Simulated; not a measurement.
TlF, CsCl type, relaxed with r2SCAN in a PAW code. It is cubic, Pm-3m (No. 221); conventional cell a = 3.360 Å, 18.97 Å³ an atom. Tl is surrounded by 8 F at 2.91 Å; F is surrounded by 8 Tl at 2.91 Å.

The axes x, y and z are those of this cell:
```
Tl F
1.0
     3.36008    0.00000    0.00000
     0.00000    3.36008    0.00000
     0.00000    0.00000    3.36008
Tl F
1 1
Direct
  0.00000 0.00000 0.00000
  0.50000 0.50000 0.50000
```

Unstrained: With r2SCAN the valence top lies at R and the conduction bottom at X, 1.725 eV higher; the smallest vertical gap, at X, is 2.209 eV. The HSE06 gap is indirect, 1.812 eV (R to X), below the direct gap of 2.814 eV at X. Meshes: r2SCAN 8×8×8, HSE06 6×6×6. Strains are changes of length per length, and xy shears are angles. After each strain the atoms were relaxed again with r2SCAN within the symmetry that the strain leaves, so tilts or polar shifts that break it weren't tested; points keep the names that they have in the unstrained zone. All values are calculated for a non-magnetic cell, which may be hypothetical.

Q: Estimate what epitaxial +0.36 % in the xy plane, free normal strain -0.29 % does to the gap.

A: r2SCAN: the gap goes from 1.725 to 1.731 eV (+0.006 eV). HSE06: the gap goes from 1.812 to 1.819 eV (+0.007 eV). The r2SCAN energy rises by 0.2 meV an atom.

Q: Apply xy shear, engineering strain (angle) -3.5 %. How far does the gap move, against the unstrained cell?

A: r2SCAN: the gap goes from 1.725 to 1.708 eV (-0.017 eV). HSE06: the gap goes from 1.812 to 1.798 eV (-0.014 eV). The r2SCAN energy rises by 0.3 meV an atom.

Q: Apply epitaxial +0.49 % in the plane normal to [111], free normal strain -0.87 %. How far does the gap move, against the unstrained cell?

A: r2SCAN: the gap goes from 1.725 to 1.730 eV (+0.005 eV). HSE06: the gap goes from 1.812 to 1.819 eV (+0.007 eV). The r2SCAN energy rises by 0.1 meV an atom.

Spin-orbit coupling is left out; in compounds of Pb, Bi, Tl or Hg it can lower a gap by up to about 1 eV, split its edges or invert the bands.

The meshes of the hybrids are coarse, so their gaps aren't converged to the digits shown.

Run times: 12 timed runs behind this (inputs of 2 atoms) needed 2.7 s to 2.2 min of wall time each (median 20 s), on 2 to 4 threads of Intel Xeon at 2.5 GHz (Skylake/Cascade Lake), where recorded. Of these: r2SCAN single point (4 runs), 3.9 to 5.7 s each on 2 to 4 threads; r2SCAN relaxation, 13 s on 2 threads; HSE06 single point (4 runs), 56 s to 2.2 min each on 2 to 4 threads. Launch command of the longest: `dft run input.yaml --threads 2 --pin off --max-ram 2211MiB --backend cpu --events-out ev --progress --plain --runs-dir out`. The times give a sense of scale, and aren't a controlled comparison. Some hosts were shared with other jobs. The program was a development build.
